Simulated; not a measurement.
# GdRh (CsCl type): zero-pressure volume and bulk modulus with r²SCAN + rVV10

The task here is to estimate one member of a computed series from the others.

Program: an electronic-structure code. Level of theory: DFT r²SCAN + rVV10 with U = 4 eV on Gd 4f, scalar-relativistic, plane waves, PAW. These are calculated values, not measurements.

1 further run of the same task is left out (set aside as unsound or not needed).

**The system as given**

The structure is cubic, space group Pm-3m (No. 221). Conventional cell: a = 3.435 Å, b = 3.435 Å, c = 3.435 Å, α = 90.00°, β = 90.00°, γ = 90.00°. Gd (site symmetry m-3m) is surrounded by 8 Rh at 2.97 Å. Around Rh (site symmetry m-3m) lie 8 Gd at 2.97 Å.

As a file:

```
Gd Rh
1.0
     3.43500    0.00000    0.00000
     0.00000    3.43500    0.00000
     0.00000    0.00000    3.43500
Gd Rh
1 1
Direct
  0.00000 0.00000 0.00000
  0.50000 0.50000 0.50000
```

An earlier run on this cell at PBE+U (U_eff = 6 eV on Gd 4f) gave 3.79 GPa at 20.265 Å³/atom (8×8×8 mesh), a metal on this mesh, moments in the atoms' spheres Gd 7.09 μB. The cell is compressed at this level.

Set-up of the first run:

Contents of input.yaml:

```yaml
crystal:
  lattice:
    - [3.4350017551, 0.0, 0.0]
    - [0.0, 3.4350017551, 0.0]
    - [0.0, 0.0, 3.4350017551]
  atoms:
    - { symbol: Gd, position: [0.0, 0.0, 0.0], spin: 7.8 }
    - { symbol: Rh, position: [0.5, 0.5, 0.5] }
basis:
  ecutwfc: 500
  ecutrho_ratio: 4
kpoints:
  mp_grid: { grid: [8, 8, 8] }
hamiltonian:
  xc: r2scan
  dispersion: rvv10
  hubbard: { sites: [{ species: Gd, l: f, u_eff: 4.0 }] }
scf:
  occupations: { method: gaussian, width: 0.05 }
  lower_state_search: "off"
output:
  forces: true
  stress: true
  eigenvalues: true
  populations: true
  hubbard: { sites: [{ species: Gd, l: f }] }
magnetization:
  spin_polarized: true
checkpoint:
  read: start.run
  write: ck
  compress: false
  write_wavefunctions: false
  write_every: 100000
```

start.run holds the state of a PBE+U run on this cell.

Started as:

```console
$ dft run input.yaml --threads 4 --pin off --max-ram 6144MiB --backend cpu --events-out ev --progress --plain --runs-dir out
```

Among the steps run: At the given cell; Stepping to 20.346 Å³/atom; Volume × 0.98 of the new zero; Volume × 1.02 of the new zero; Volume × 0.96 of the new zero; Volume × 1.04 of the new zero.

One of the session's tables, all rows but one given; the rest of the session is left out.

It belongs to the step «Energy and pressure against volume». 

```
volume (Å³/atom)  energy (meV/atom)  pressure (GPa)
          19.532              12.02            5.02
          19.939                  ?               ?
          20.346               0.00           -0.05
          20.753               2.85           -2.14
          21.160              10.73           -4.03
```

**Question.** Estimate the row for volume (Å³/atom) = 19.939.

Worked estimate for «energy (meV/atom)». A straight line through the neighbours (19.532, 12.02) and (20.346, 0.00) gives 12.02 + (0.00 − 12.02) × (19.939 − 19.532) / (20.346 − 19.532) = 6.01; a parabola fitted to 3 rows on both sides gives 3.06.

**Answer.** energy (meV/atom): 2.76; pressure (GPa): 2.33. In «energy (meV/atom)» the line misses by +3.25 and the parabola by +0.30.

Caveats from the session: Warnings in the runs' records: filled band counts differ across k points, stability check not made.

Timing: 7 of the runs behind this (inputs of 2 atoms) needed 2.1 to 44 s of wall time each (median 8.7 s), on 4 threads of Arm Neoverse V1. Among them: PBE+U single point, 2.1 s. The hosts were shared, and the program was a development build.
